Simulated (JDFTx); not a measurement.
**PtS in JDFTx: convergence with rho ratio**

Input of the first run (rho ratio 4); the others differ in this setting and in those tied to it:

The input PtS.in:

```
lattice \
    0.0000000000     5.0409392639     5.0409392639 \
    5.0409392639     0.0000000000     5.0409392639 \
    5.0409392639     5.0409392639     0.0000000000
coords-type Lattice
ion Pt     0.5000000000     0.5000000000     0.5000000000 1
ion S      0.0000000000     0.0000000000     0.0000000000 1

ion-species pseudo/Pt.upf
ion-species pseudo/S.upf
elec-cutoff 40
elec-ex-corr gga-PBE
kpoint-folding 9 9 9
elec-smearing Fermi 0.0018374661
elec-n-bands 18
electronic-SCF nIterations 100 energyDiffThreshold 1e-09
electronic-minimize nIterations 30 energyDiffThreshold 1e-7
forces-output-coords Cartesian

dump-name run.$VAR
dump End Ecomponents EigStats BandEigs Kpoints Forces Stress
```

Potentials or basis: SPMS-PBE-1.0 with smoothed tails.

Run with:

```bash
$ jdftx -c 1 -i PtS.in -o PtS.out
```

The cell comes from a database or a generator and needn't be the stable form of this composition.

Hardware: 1 thread of Arm Neoverse V1 (shared host).

```
rho ratio  energy less the tightest run, at zero smearing (meV/atom)  SCF cycles  CPU time (s)  peak memory (GiB)
        4                                                       0.00          13           150               0.16
        5                                                       0.00          13           150               0.16
        6                                                       0.00          13           160               0.16
        8                                                       0.00          13           160               0.17
       10                                                       0.00          13           170               0.18
```

Against the tightest run, the energy stays within 1 meV/atom from 4 on. The tightest run that finished is the yardstick and may itself not be fully converged.

 Spin-orbit coupling is left out, which matters for the levels of Pt.
